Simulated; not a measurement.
Si, before and after

Recipe of this trial structure of Si: random cell by space group and Wyckoff sites (Pmmn, No. 59). Lengths were set from tabulated atomic sizes, so they are only a guess.

start.cif

```cif
data_structure
_symmetry_space_group_name_H-M 'P 1'
_symmetry_Int_Tables_number 1
_cell_length_a 3.9065
_cell_length_b 5.1501
_cell_length_c 3.8189
_cell_angle_alpha 90.000
_cell_angle_beta 90.000
_cell_angle_gamma 90.000
_cell_volume 76.83
loop_
_atom_site_label
_atom_site_type_symbol
_atom_site_fract_x
_atom_site_fract_y
_atom_site_fract_z
_atom_site_occupancy
Si1 Si 0.50000 0.79743 0.52408 1
Si2 Si 0.00000 0.70257 0.47592 1
Si3 Si 0.00000 0.29743 0.47592 1
Si4 Si 0.50000 0.20257 0.52408 1
```

Level of theory: DFT PBE, scalar-relativistic, plane waves, PAW. Cutoff 420 eV, Gaussian smearing, Γ-centred meshes. Cell and atoms relax first on a coarse mesh and then on a finer one. In between, the cell is made exact in the group found at 0.06 Å. In metals the finer mesh still leaves noise of several meV/atom or more. The steps can't lower the symmetry of their start. No spin polarisation.

end.cif

```cif
data_structure
_symmetry_space_group_name_H-M 'P 1'
_symmetry_Int_Tables_number 1
_cell_length_a 3.9076
_cell_length_b 3.9076
_cell_length_c 3.9076
_cell_angle_alpha 130.428
_cell_angle_beta 127.224
_cell_angle_gamma 75.320
_cell_volume 35.21
loop_
_atom_site_label
_atom_site_type_symbol
_atom_site_fract_x
_atom_site_fract_y
_atom_site_fract_z
_atom_site_occupancy
Si1 Si 0.30865 0.80865 0.50000 1
Si2 Si 0.69135 0.19135 0.50000 1
```

The symmetry goes from Pmmn (No. 59) to Immm (No. 71), and the primitive cell from 4 to 2 atoms. The volume per atom shrinks by 8.4 %, from 19.2 to 17.6 Å³. The shortest distance goes from 2.02 Å (Si–Si) to 2.37 Å (Si–Si). The energy falls by about 1.4 eV/atom (the start's value is from the coarse mesh). The end is written in a standard setting, so origin, axes and order of atoms can differ from the start's.

For Si, the volume per atom is 17.60 Å³ and the density is 2.65 g/cm³. The energy over the standard state is +0.28 eV/atom and the gap on the 24×24×24 mesh of the 2-atom cell is 0 eV (a metal).

Energies count from the standard state of Si at the same level. It lies above the standard state, so it could only be metastable.

The last run used Gaussian smearing of 0.10 eV. A later test with randomly moved atoms came back to the same energy, though modes that don't fit the test's cell weren't probed. In all, the 4 runs took 7.1 min on 1 thread of Arm Neoverse N1, on a shared host.
